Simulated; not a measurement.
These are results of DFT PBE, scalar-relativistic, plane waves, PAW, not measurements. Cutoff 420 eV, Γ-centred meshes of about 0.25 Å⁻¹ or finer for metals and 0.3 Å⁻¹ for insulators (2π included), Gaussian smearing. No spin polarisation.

These are static total energies at zero pressure.

Compare these two cells of Ta2Al5, each relaxed at this level.

A.

```cif
data_structure
_symmetry_space_group_name_H-M 'C2/m'
_symmetry_Int_Tables_number 12
_cell_length_a 7.2989
_cell_length_b 4.8917
_cell_length_c 7.3991
_cell_angle_alpha 90.000
_cell_angle_beta 117.670
_cell_angle_gamma 90.000
_cell_volume 233.96
loop_
_atom_site_label
_atom_site_type_symbol
_atom_site_symmetry_multiplicity
_atom_site_Wyckoff_symbol
_atom_site_fract_x
_atom_site_fract_y
_atom_site_fract_z
_atom_site_occupancy
Ta1 Ta 4 i 0.79279 0.00000 0.35741 1
Al1 Al 4 i 0.14142 0.50000 0.92773 1
Al2 Al 4 i 0.58392 0.50000 0.22276 1
Al3 Al 2 d 0.50000 0.00000 0.50000 1
```

B.

```cif
data_structure
_symmetry_space_group_name_H-M 'C2/m'
_symmetry_Int_Tables_number 12
_cell_length_a 9.8339
_cell_length_b 5.6327
_cell_length_c 4.9254
_cell_angle_alpha 90.000
_cell_angle_beta 109.734
_cell_angle_gamma 90.000
_cell_volume 256.80
loop_
_atom_site_label
_atom_site_type_symbol
_atom_site_symmetry_multiplicity
_atom_site_Wyckoff_symbol
_atom_site_fract_x
_atom_site_fract_y
_atom_site_fract_z
_atom_site_occupancy
Ta1 Ta 4 i 0.74203 0.50000 0.97234 1
Al1 Al 2 c 0.00000 0.00000 0.50000 1
Al2 Al 4 g 0.00000 0.26047 0.00000 1
Al3 Al 4 f 0.75000 0.25000 0.50000 1
```

**Question.** Which form is favoured at zero pressure, and by what margin per atom?

**Answer.** B is lower, by 48 meV/atom. A has space group C2/m (No. 12), 16.7 Å³/atom and no gap on its mesh; B has space group C2/m (No. 12), 18.3 Å³/atom and no gap. Counting all near atoms (those within 1.25 times the shortest distance at each site; a plus sign parts nearer from farther groups; a slash parts the counts of unlike sites), A has Ta 10+2, Al 10/10+4 and B has Ta 11, Al 10. The lower one is the more open, so pressure narrows the difference. Both come from trial cells of a structure search, whose lowest cell (P2/m, 17.0 Å³/atom) lies 90 meV/atom below the lower of the two.

These runs have no spin–orbit coupling, which can matter for Ta. Cells relaxed within their symmetry can be saddle points. Some types were kept out of the candidates beforehand, so the set may lack a known form.

Time and hardware: 3 of the runs behind this (PBE cell relaxation; inputs of 7 atoms) took 2.8 to 4.7 min of wall time each, on one thread of Arm Neoverse N1. Launch command: `dft run input.yaml --threads 1 --pin off --max-ram 2560MiB --backend cpu --events-out ev --progress --plain --runs-dir out`. The hosts were shared, and the program was a development build.
